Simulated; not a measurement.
# EuGa2: Ga vacancy

Level of theory: PBE, collinear spin, scalar-relativistic; plane waves to 420 eV (PAW set soft_2), k-mesh 3×3×3.

The relaxed host crystal (no gap at this level of theory):

```
CELL_PARAMETERS angstrom
4.32248 0.00000 0.00000
-2.16124 3.74338 0.00000
0.00000 0.00000 4.43853
ATOMIC_POSITIONS crystal
Eu 0.00000 0.00000 0.00000
Ga 0.33333 0.66667 0.50000
Ga 0.66667 0.33333 0.50000
```

Supercell of 24 atoms, rows of the matrix [[2,0,0],[0,2,0],[0,0,2]] times the cell vectors; Ga vacancy at (0.333, 0.667, 0.500) in fractions of the cell above. Atoms are relaxed at the host's cell, from a start shaken by 0.05 Å near the defect.

Task: How does the lattice relax around the defect?

Result: Distances from the empty Ga site (Å), by shell of the perfect crystal:

| shell | perfect crystal | relaxed, charge 0 |
| --- | --- | --- |
| 3 Ga | 2.50 | 2.43 (2.42 to 2.44) |
| 6 Eu | 3.34 | 3.30 |

| charge | moment of the cell (μB) | gap of the cell on the mesh (eV) |
| --- | --- | --- |
| 0 | 55.77 | 0.00 |

At charge 0 the unpaired electrons sit on atoms with moments (μB): 8 Eu of 6.75.

Formation energy of the neutral defect: 1.45 eV, taking atoms from and to the elements' standard states (no corrections for gases), so it belongs to those chemical potentials alone.

Caveats: 4f shell without a U, which puts 4f levels too near the Fermi level; open f or d shells may hold a state above the lowest; small supercell, so energies and levels can be off by tenths of an eV; one random start near the defect, so other minima are possible.

Wall time of the runs, where recorded: PBE cell relaxation (3 atoms), 13 s; PBE single point (24 atoms), 17 s; PBE relaxation (23 atoms), 4.8 min. They ran on 8 threads of Intel Xeon 6975P-C (Granite Rapids). Launch command: `dft run input.yaml --threads 8 --pin off --max-ram 14336MiB --backend cpu --events-out ev --progress --plain --runs-dir out`. This isn't a like-for-like benchmark. The machines were shared, and the program was a development build.
